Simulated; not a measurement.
# Li on Ag(111): change of the work function

Aim: the work function of Ag(111) at several coverages of Li (fcc site), and the dipole that each adsorbate carries.

Main program and level: unnamed code; plane-wave DFT, PBE, built-in PAW.

## 1. The structure

The cell holds 4 atoms: 4 Ag. Cell: a = 2.892 Å, b = 2.892 Å, c = 25.084 Å, α = 90.0°, β = 90.0°, γ = 60.0°. Vacuum lies along c.

## 2. The clean slab

The bare slab comes first, as the zero from which every change is counted. The two lowest layers are held at bulk places and the upper ones relax. The dipole correction removes the false field that a one-sided slab makes across the periodic vacuum, so each face gets a flat vacuum level of its own.

The input, input.yaml:

```yaml
crystal:
  lattice:
    - [2.8920667351, 0.0, 0.0]
    - [1.4460333675, 2.504603262, 0.0]
    - [0.0, 0.0, 25.084087803]
  atoms:
    - { symbol: Ag, position: [0.0, 0.0, 0.3587931947] }
    - { symbol: Ag, position: [0.3333333333, 0.3333333333, 0.4529310649] }
    - { symbol: Ag, position: [0.6666666667, 0.6666666667, 0.5470689351] }
    - { symbol: Ag, position: [0.0, 0.0, 0.6412068053] }
kpoints:
  mp_grid: { grid: [12, 12, 1] }
hamiltonian:
  xc: pbe
scf:
  occupations: { method: fermi_dirac, width: 0.1 }
  convergence: { dr2_threshold: 1.0e-08 }
efield:
  axis: 3
  dipole_correction: true
  ramp_position: 0.97
  ramp_width: 0.06
relax:
  f_tol: 0.02
  max_steps: 60
  constraints: [{ sites: [0, 1] }]
output:
  write_potential: true
  write_density: true
  volumetric_format: npy
```

Launch:

```console
$ dft run input.yaml --threads 4 --pin off --max-ram 12288MiB --backend cpu --events-out ev --progress --plain --runs-dir out
```

Numbers of over 12 decimals in the logs are rounded to 6 here.

What it wrote:

```text
Engine: dft, aarch64-unknown-linux-gnu
Pseudopotentials: kind: paw
Pseudopotential: Ag, paw, valence charge 19, recommended cutoff 420 eV (normal), Ag.paw
Functional definition: PBE
  parameter kappa = 0.804
  parameter beta = 0.066725
  exchange = pbe_x(kappa = kappa, mu = beta*pi^2/3)
  correlation = pbe_c(beta = beta)
Crystal: 4 atoms, lattice volume = 181.696 Å³
Basis set: ecut = 420 eV, 3551 PW (Γ), exchange–correlation on 40×40×360 points (8 copies of the dense FFT grid, shifted against one another)
Bands: 46, of which v1, the nominal top of the filled ones, is band 38 counted from 1 (37 counted from 0)
Symmetry: 6 space group operations
k-points: 19 of 144 (time reversal used)
Non-local potential: Ag, projectors of the file, l = 0: 3, l = 1: 2, l = 2: 2, l = 3: 1
PAW form: soft (Blöchl's): semilocal exchange-correlation on the pseudo side does not see the compensation charge
PAW one-centre angular grid: Ag, 590 points (default); XC on 64 Gauss nodes
Initial density: superposition of atomic densities (neutral atoms: chi_scale 0, normalization atom), corrected by the library's trained network
Initial wavefunctions: pseudopotential atomic-orbital guess
Functional: x = pbe(κ = 0.804, μ = 0.219515), c = pbe(β = 0.066725)
SCF iter   1: F=—  HF=-30361.536039 eV  |F-HF|=—  |Δ(HF+E_count)|=         —  Δρ=1.43e-3  dr2=2.13e-2  ethr=1.77e-3  p=0.000 e·Å  D=4.57e-14 V/Å  ΔV_dip=-0.00 eV  dr2_dipole=1.51e-9  V_vac-E_F(+/−)=4.39/4.39 eV  ⟨swp⟩=7.4  Hψ=3672  notcnv=0  defer=12
efield: sawtooth ramp at fractional position 0.9700 (set: `efield.ramp_position`, or a place that a band, a saddle search or an elastic batch's reference lends), width 0.0600; the density the first Hamiltonian is built on has a dipole p = 0.000 e·Å; the dipole correction subtracts the counter field D = 4.57e-14 V/Å, which shifts the + side's vacuum level by -0.00 eV against the − side's; the planar-averaged density in the ramp window peaks in size at 3.3e-6 e/Å³
preconditioner: auto → LDOS  [metal: Δε(μ)=0.132 eV  Ē_g=9.346 eV  σ=0.100 eV  W_gap=0.32  n_scr=18 (ndim 8)  ℏωp=18.3 eV  f_vac=0.583  D(μ)=0.82/eV (n_scr^D=6)  β→1.0]
SCF iter   2: F=—  HF=-30361.540493 eV  |F-HF|=—  |Δ(HF+E_count)|=   4.45e-3  Δρ=1.71e-3  dr2=1.09e-2  ethr=2.80e-5  p=-0.000 e·Å  D=-9.70e-6 V/Å  ΔV_dip=0.00 eV  dr2_dipole=2.53e-10  V_vac-E_F(+/−)=4.43/4.43 eV  ⟨swp⟩=2.2  Hψ=1740  notcnv=0  defer=25
SCF iter   3: F=—  HF=-30361.538911 eV  |F-HF|=—  |Δ(HF+E_count)|=   1.58e-3  Δρ=5.15e-4  dr2=3.96e-4  ethr=1.43e-5  p=-0.000 e·Å  D=-2.39e-6 V/Å  ΔV_dip=0.00 eV  dr2_dipole=6.30e-10  V_vac-E_F(+/−)=4.45/4.45 eV  ⟨swp⟩=2.0  Hψ=1312  notcnv=0  defer=25
SCF iter   4: F=—  HF=-30361.538844 eV  |F-HF|=—  |Δ(HF+E_count)|=   6.66e-5  Δρ=7.08e-5  dr2=1.22e-5  ethr=5.20e-7  p=-0.000 e·Å  D=-1.65e-6 V/Å  ΔV_dip=0.00 eV  dr2_dipole=2.09e-10  V_vac-E_F(+/−)=4.45/4.45 eV  ⟨swp⟩=3.2  Hψ=1672  notcnv=0  defer=25
SCF iter   5: F=—  HF=-30361.538814 eV  |F-HF|=—  |Δ(HF+E_count)|=   3.00e-5  Δρ=2.65e-5  dr2=1.77e-6  ethr=1.60e-8  p=-0.000 e·Å  D=-4.88e-8 V/Å  ΔV_dip=0.00 eV  dr2_dipole=3.15e-12  V_vac-E_F(+/−)=4.45/4.45 eV  ⟨swp⟩=2.6  Hψ=1527  notcnv=0  defer=25
SCF iter   6: F=—  HF=-30361.538866 eV  |F-HF|=—  |Δ(HF+E_count)|=   5.23e-5  Δρ=9.20e-6  dr2=1.40e-7  ethr=2.33e-9  p=0.000 e·Å  D=9.44e-8 V/Å  ΔV_dip=-0.00 eV  dr2_dipole=1.07e-12  V_vac-E_F(+/−)=4.46/4.46 eV  ⟨swp⟩=2.2  Hψ=1220  notcnv=0  defer=25
SCF iter   7: F=—  HF=-30361.538866 eV  |F-HF|=—  |Δ(HF+E_count)|=   3.56e-8  Δρ=3.14e-6  dr2=2.09e-8  ethr=1.84e-10  p=0.000 e·Å  D=3.04e-8 V/Å  ΔV_dip=-0.00 eV  dr2_dipole=1.25e-13  V_vac-E_F(+/−)=4.46/4.46 eV  ⟨swp⟩=2.4  Hψ=1586  notcnv=0  defer=25
SCF iter   8: F=-30361.538866 eV  HF=-30361.538866 eV  |F-HF|=2.75e-9  |Δ(HF+E_count)|=   5.33e-9  Δρ=6.78e-7  dr2=5.64e-10  ethr=1.32e-11  p=-0.000 e·Å  D=-8.55e-9 V/Å  ΔV_dip=0.00 eV  dr2_dipole=6.95e-15  V_vac-E_F(+/−)=4.46/4.46 eV  ⟨swp⟩=8.7  Hψ=5198  notcnv=0
SCF 1 converged in 8 iterations: F = -30361.538866 eV  dr2 = 5.64e-10
  greatest PAW one-centre occupation: 1.000 electrons in one spin orbital (limit 2), on the Ag atom at site 1 (counted from 0), in its partial waves of l = 0
relax step   1: F+E_penalty+E_count = -30361.53886649 eV  Δ(F+E_penalty+E_count) = +0.000e0 eV  max|allowed force component| = 1.394e-1 eV/Å  Δτ_max = 0.0000 Å  (8 SCF iters, accepted)
Initial density: handed on by an earlier stage of this run
Initial wavefunctions: those handed on with the density
iter 1 solved again at ethr=1.65e-5 eV; its pass at ethr=3.10e-3 eV (dr2=1.25e-2 eV) is discarded
SCF iter   1: F=—  HF=-30361.545702 eV  |F-HF|=—  |Δ(HF+E_count)|=         —  Δρ=2.56e-3  dr2=1.12e-2  ethr=1.65e-5  p=-0.000 e·Å  D=-2.89e-8 V/Å  ΔV_dip=0.00 eV  dr2_dipole=8.08e-5  V_vac-E_F(+/−)=4.45/4.45 eV  ⟨swp⟩=2.0  Hψ=3443  notcnv=0  defer=33
efield: sawtooth ramp at fractional position 0.9700 (set: `efield.ramp_position`, or a place that a band, a saddle search or an elastic batch's reference lends), width 0.0600; the density the first Hamiltonian is built on has a dipole p = -0.000 e·Å; the dipole correction subtracts the counter field D = -2.89e-8 V/Å, which shifts the + side's vacuum level by +0.00 eV against the − side's; the planar-averaged density in the ramp window peaks in size at 6.5e-7 e/Å³
preconditioner: auto → LDOS  [metal: Δε(μ)=0.209 eV  Ē_g=9.267 eV  σ=0.100 eV  W_gap=0.48  n_scr=18 (ndim 8)  ℏωp=18.3 eV  f_vac=0.579  D(μ)=0.92/eV (n_scr^D=6)  β→1.0]
SCF iter   2: F=—  HF=-30361.545730 eV  |F-HF|=—  |Δ(HF+E_count)|=   2.81e-5  Δρ=2.20e-3  dr2=1.62e-2  ethr=1.47e-5  p=0.001 e·Å  D=1.26e-3 V/Å  ΔV_dip=-0.03 eV  dr2_dipole=1.53e-3  V_vac-E_F(+/−)=4.40/4.43 eV  ⟨swp⟩=2.1  Hψ=1485  notcnv=0  defer=33
SCF iter   3: F=—  HF=-30361.542249 eV  |F-HF|=—  |Δ(HF+E_count)|=   3.48e-3  Δρ=4.16e-4  dr2=3.20e-4  ethr=1.47e-5  p=-0.002 e·Å  D=-1.87e-3 V/Å  ΔV_dip=0.05 eV  dr2_dipole=4.02e-5  V_vac-E_F(+/−)=4.49/4.44 eV  ⟨swp⟩=2.0  Hψ=1399  notcnv=0  defer=33
SCF iter   4: F=—  HF=-30361.542227 eV  |F-HF|=—  |Δ(HF+E_count)|=   2.28e-5  Δρ=2.30e-4  dr2=1.11e-4  ethr=4.21e-7  p=-0.001 e·Å  D=-1.01e-3 V/Å  ΔV_dip=0.03 eV  dr2_dipole=2.23e-7  V_vac-E_F(+/−)=4.47/4.44 eV  ⟨swp⟩=2.2  Hψ=1528  notcnv=0  defer=33
SCF iter   5: F=—  HF=-30361.542207 eV  |F-HF|=—  |Δ(HF+E_count)|=   1.94e-5  Δρ=3.25e-5  dr2=3.43e-6  ethr=1.46e-7  p=-0.001 e·Å  D=-1.14e-3 V/Å  ΔV_dip=0.03 eV  dr2_dipole=7.58e-7  V_vac-E_F(+/−)=4.47/4.44 eV  ⟨swp⟩=2.0  Hψ=1327  notcnv=0  defer=33
SCF iter   6: F=—  HF=-30361.542212 eV  |F-HF|=—  |Δ(HF+E_count)|=   4.87e-6  Δρ=1.26e-5  dr2=2.99e-7  ethr=4.51e-9  p=-0.001 e·Å  D=-1.17e-3 V/Å  ΔV_dip=0.03 eV  dr2_dipole=8.71e-9  V_vac-E_F(+/−)=4.47/4.44 eV  ⟨swp⟩=2.0  Hψ=1297  notcnv=0  defer=33
SCF iter   7: F=—  HF=-30361.542212 eV  |F-HF|=—  |Δ(HF+E_count)|=   9.44e-8  Δρ=3.85e-6  dr2=3.52e-8  ethr=3.94e-10  p=-0.001 e·Å  D=-1.17e-3 V/Å  ΔV_dip=0.03 eV  dr2_dipole=4.22e-12  V_vac-E_F(+/−)=4.47/4.44 eV  ⟨swp⟩=2.0  Hψ=1501  notcnv=0  defer=33
SCF iter   8: F=-30361.542212 eV  HF=-30361.542212 eV  |F-HF|=2.94e-9  |Δ(HF+E_count)|=   2.53e-8  Δρ=8.96e-7  dr2=1.21e-9  ethr=1.32e-11  p=-0.001 e·Å  D=-1.16e-3 V/Å  ΔV_dip=0.03 eV  dr2_dipole=2.56e-11  V_vac-E_F(+/−)=4.47/4.44 eV  ⟨swp⟩=9.0  Hψ=5308  notcnv=0
SCF 2 converged in 8 iterations: F = -30361.542212 eV  dr2 = 1.21e-9
relax step   2: F+E_penalty+E_count = -30361.54221217 eV  Δ(F+E_penalty+E_count) = -3.346e-3 eV  max|allowed force component| = 5.879e-2 eV/Å  Δτ_max = 0.1208 Å  (8 SCF iters, accepted)
SCF iter   1: F=—  HF=-30361.543984 eV  |F-HF|=—  |Δ(HF+E_count)|=         —  Δρ=9.71e-4  dr2=1.77e-3  ethr=2.01e-5  p=-0.001 e·Å  D=-1.16e-3 V/Å  ΔV_dip=0.03 eV  dr2_dipole=5.25e-5  V_vac-E_F(+/−)=4.48/4.45 eV  ⟨swp⟩=3.8  Hψ=2048  notcnv=0  defer=33
efield: sawtooth ramp at fractional position 0.9700 (set: `efield.ramp_position`, or a place that a band, a saddle search or an elastic batch's reference lends), width 0.0600; the density the first Hamiltonian is built on has a dipole p = -0.001 e·Å; the dipole correction subtracts the counter field D = -1.16e-3 V/Å, which shifts the + side's vacuum level by +0.03 eV against the − side's; the planar-averaged density in the ramp window peaks in size at 7.8e-7 e/Å³
preconditioner: auto → LDOS  [metal: Δε(μ)=0.206 eV  Ē_g=9.288 eV  σ=0.100 eV  W_gap=0.47  n_scr=18 (ndim 8)  ℏωp=18.3 eV  f_vac=0.581  D(μ)=0.89/eV (n_scr^D=6)  β→1.0]
SCF iter   2: F=—  HF=-30361.544011 eV  |F-HF|=—  |Δ(HF+E_count)|=   2.63e-5  Δρ=9.28e-4  dr2=2.53e-3  ethr=2.33e-6  p=-0.002 e·Å  D=-1.70e-3 V/Å  ΔV_dip=0.04 eV  dr2_dipole=3.84e-5  V_vac-E_F(+/−)=4.50/4.46 eV  ⟨swp⟩=2.7  Hψ=1897  notcnv=0  defer=33
SCF iter   3: F=—  HF=-30361.543427 eV  |F-HF|=—  |Δ(HF+E_count)|=   5.84e-4  Δρ=1.90e-4  dr2=6.10e-5  ethr=2.33e-6  p=-0.001 e·Å  D=-6.14e-4 V/Å  ΔV_dip=0.02 eV  dr2_dipole=4.87e-6  V_vac-E_F(+/−)=4.47/4.45 eV  ⟨swp⟩=2.0  Hψ=1396  notcnv=0  defer=33
SCF iter   4: F=—  HF=-30361.543410 eV  |F-HF|=—  |Δ(HF+E_count)|=   1.72e-5  Δρ=8.92e-5  dr2=1.40e-5  ethr=8.03e-8  p=-0.001 e·Å  D=-8.67e-4 V/Å  ΔV_dip=0.02 eV  dr2_dipole=8.57e-9  V_vac-E_F(+/−)=4.47/4.45 eV  ⟨swp⟩=2.5  Hψ=1546  notcnv=0  defer=33
SCF iter   5: F=—  HF=-30361.543410 eV  |F-HF|=—  |Δ(HF+E_count)|=   3.08e-7  Δρ=1.46e-5  dr2=9.73e-7  ethr=1.84e-8  p=-0.001 e·Å  D=-8.27e-4 V/Å  ΔV_dip=0.02 eV  dr2_dipole=2.54e-7  V_vac-E_F(+/−)=4.47/4.45 eV  ⟨swp⟩=2.0  Hψ=1332  notcnv=0  defer=33
SCF iter   6: F=—  HF=-30361.543462 eV  |F-HF|=—  |Δ(HF+E_count)|=   5.22e-5  Δρ=4.76e-6  dr2=6.37e-8  ethr=1.28e-9  p=-0.001 e·Å  D=-8.00e-4 V/Å  ΔV_dip=0.02 eV  dr2_dipole=9.85e-9  V_vac-E_F(+/−)=4.47/4.45 eV  ⟨swp⟩=2.0  Hψ=1200  notcnv=0  defer=33
SCF iter   7: F=—  HF=-30361.543462 eV  |F-HF|=—  |Δ(HF+E_count)|=   2.80e-8  Δρ=1.89e-6  dr2=1.05e-8  ethr=1.32e-11  p=-0.001 e·Å  D=-7.97e-4 V/Å  ΔV_dip=0.02 eV  dr2_dipole=1.65e-11  V_vac-E_F(+/−)=4.47/4.45 eV  ⟨swp⟩=9.1  Hψ=5615  notcnv=0
SCF iter   8: F=-30361.543462 eV  HF=-30361.543462 eV  |F-HF|=1.11e-9  |Δ(HF+E_count)|=   4.10e-9  Δρ=4.63e-7  dr2=2.69e-10  ethr=1.32e-11  p=-0.001 e·Å  D=-7.96e-4 V/Å  ΔV_dip=0.02 eV  dr2_dipole=1.32e-13  V_vac-E_F(+/−)=4.47/4.45 eV  ⟨swp⟩=8.2  Hψ=5047  notcnv=0
SCF 3 converged in 8 iterations: F = -30361.543462 eV  dr2 = 2.69e-10
relax step   3: F+E_penalty+E_count = -30361.54346218 eV  Δ(F+E_penalty+E_count) = -1.250e-3 eV  max|allowed force component| = 3.526e-3 eV/Å  Δτ_max = 0.0437 Å  (8 SCF iters, accepted)
NSCF: frozen V_eff on 19 k-points
the band table was solved once a step of the walk had ended and its energy, with any forces and stress, was formed, with the checks that follow a solve (4634 applications of the Hamiltonian). They found nothing against the state; the energy, forces and stress were not computed again (output.eigenvalues in the input reference)
SCF converged after 8 iterations
Free energy (F): -30361.543462 eV
Harris-Foulkes:  -30361.543462 eV  (|F-HF|=1.11e-9)
Internal energy: -30361.511446 eV  (E = F + TS)
E sigma→0 (E₀):  -30361.527454 eV
Entropy (-TS):   -0.032016 eV (-8.004 meV/atom)
Fermi energy:    3.774940 eV
Dipole field:    D = -0.000797 V/Å  (p = -0.000800 e·Å, saw-weighted, corrected)
Work function:   Φ+ = 4.4694 eV   Φ− = 4.4494 eV
Levels:          The Fermi level and band energies are counted from a zero that moves with the ramp; work functions are not
--- Per-component energies (eV) ---
  E_band       = -1960.547775
  E_kinetic    = 2109.099075
  E_local      = -128020.276560  (includes V_loc(G=0)·N_el)
  E_nonlocal   = 320.756910
  E_hartree    = 63107.808631
  E_xc         = -738.272180
  E_vxc        = -937.843934  (∫ρ·V_xc dr)
  E_paw        = -15609.056265  (= ΣΔE_a)
  E_vpaw       = -1647.903651  (= ΣTr[D̂ρ^β])
  E_aug_tail   = 0.001306  (compensation charges beyond the density's cutoff)
  E_efield     = 0.000000  (sawtooth field / dipole correction)
  E_vefield    = 0.001582  (∫n·V_field dr)
  E_ewald      = 48468.427637
  E_smearing   = -0.032016  (= −TS)
  E_closure    = 0.000000  (closes the sum)
  Σ components = -30361.543462   (vs F -30361.543462, Δ=0.00e0)
--- Forces (eV/Å), atoms counted from 1 ---
  atom   1  Ag    -0.00000000     0.00000000    -0.13252268
  atom   2  Ag     0.00000000    -0.00000000     0.12981903
  atom   3  Ag    -0.00000000    -0.00000000     0.00352622
  atom   4  Ag    -0.00000000    -0.00000000    -0.00082124
  max |Σ_I F_I| component: 1.33e-6 eV/Å
--- Band table (eV; the first three rows and the last of 19) ---
  k-point 0: bands = [... 34 lower, 0.3804, 0.4880, 0.4880, 0.7234, 0.7234, 2.7357, 3.9494, 7.7601, ... 4 higher]
  k-point 1: bands = [... 34 lower, 0.3192, 0.4035, 0.4876, 0.7293, 1.0045, 3.0032, 4.3438, 7.8970, ... 4 higher]
  k-point 2: bands = [... 34 lower, 0.1786, 0.4121, 0.4831, 0.7430, 1.5725, 3.6517, 5.3129, 8.3086, ... 4 higher]
  k-point 18: bands = [... 34 lower, 0.6631, 0.6714, 7.1502, 7.3285, 7.3357, 8.0731, 8.0825, 8.4313, ... 4 higher]
--- Relaxed structure (3 steps of the walk, 3 accepted, 0 SCFs on fresh bases) ---
  F+E_penalty+E_count = -30361.54346218 eV   max|allowed force component| = 3.526e-3 eV/Å
  atoms:
    - { symbol: Ag, position: [0.0, 0.0, 0.3587931947] }
    - { symbol: Ag, position: [0.333333, 0.333333, 0.452931] }
    - { symbol: Ag, position: [0.666667, 0.666667, 0.548158] }
    - { symbol: Ag, position: [2.5445413763024496e-18, -1.1400015482013495e-18, 0.644283] }
```

The job ended after 9.3 s (4 threads of Arm Neoverse V2, shared host; peak memory 0.51 GiB; 34 s of CPU time).

Relaxation path:

| step | energy less that of the first step (eV) | largest force component (eV/Å) |
| --- | --- | --- |
| 1 | 0.0000 | 0.1394 |
| 2 | -0.0033 | 0.0588 |
| 3 | -0.0046 | 0.0035 |

The run keeps the 6 symmetry operations that it works with, so distortions that break them were not tested.

The atoms that moved most (Å):

| atom | dx | dy | dz | length |
| --- | --- | --- | --- | --- |
| Ag4 | 0.000 | 0.000 | 0.077 | 0.077 |
| Ag3 | 0.000 | 0.000 | 0.027 | 0.027 |

The relaxed structure:

```cif
data_structure
_symmetry_space_group_name_H-M 'P 1'
_symmetry_Int_Tables_number 1
_cell_length_a 2.8921
_cell_length_b 2.8921
_cell_length_c 25.0841
_cell_angle_alpha 90.000
_cell_angle_beta 90.000
_cell_angle_gamma 60.000
_cell_volume 181.70
loop_
_atom_site_label
_atom_site_type_symbol
_atom_site_fract_x
_atom_site_fract_y
_atom_site_fract_z
_atom_site_occupancy
Ag1 Ag 0.00000 0.00000 0.35879 1
Ag2 Ag 0.33333 0.33333 0.45293 1
Ag3 Ag 0.66667 0.66667 0.54816 1
Ag4 Ag 0.00000 0.00000 0.64428 1
```

This step gave:

```yaml
energy_at_zero_smearing: -30361.5275 eV
work_function_upper_face: 4.469 eV
dipole_along_the_normal: -8.00e-4 e·Å
```

Running mean over 2.361 Å of the planar mean; the ramp of the sawtooth is left out. The electron's electrostatic potential energy less the Fermi level by z:

| z (Å) | electron's electrostatic potential energy less the Fermi level (eV) |
| --- | --- |
| 3.5 | 4.45 |
| 4.0 | 4.45 |
| 4.5 | 4.45 |
| 5.0 | 4.44 |
| 5.5 | 4.43 |
| 6.0 | 4.38 |
| 6.5 | 4.19 |
| 7.0 | 3.48 |
| 7.5 | 1.20 |
| 8.0 | -2.25 |
| 8.5 | -4.95 |
| 9.0 | -5.85 |
| 9.5 | -6.00 |
| 10.0 | -6.03 |
| 10.5 | -6.04 |
| 11.0 | -6.05 |
| 11.5 | -6.03 |
| 12.0 | -5.92 |
| 12.5 | -5.85 |
| 13.0 | -5.89 |
| 13.5 | -5.99 |
| 14.0 | -5.97 |
| 14.5 | -5.78 |
| 15.0 | -5.68 |
| 15.5 | -5.78 |
| 16.0 | -5.86 |
| 16.5 | -5.38 |
| 17.0 | -3.28 |
| 17.5 | 0.148 |
| 18.0 | 2.97 |
| 18.5 | 4.08 |
| 19.0 | 4.36 |
| 19.5 | 4.44 |
| 20.0 | 4.46 |
| 20.5 | 4.47 |
| 21.0 | 4.47 |
| 21.5 | 4.47 |
| 22.0 | 4.47 |

The relaxation took 3 steps and lowered the energy by 0.0046 eV; the largest force on the free atoms ends at 0.0035 eV/Å.

The work function of the upper face is 4.47 eV.

(Continued in part 2 of 5.)

[Logs are printed without paths, hosts, clocks, repeated set-up lines and the standing remarks that a program may print on its own settings, such as how far it seeks lower states.]

[Hosts, paths, dates, database ids (printed as entryN), source tags and the programs' standing remarks are cut or masked in the printed files.]

[Maps of the electrostatic potential energy from the program leave out the sawtooth potential of an applied field or a dipole correction, so their vacuum need not be flat; planar profiles and work functions include it.]
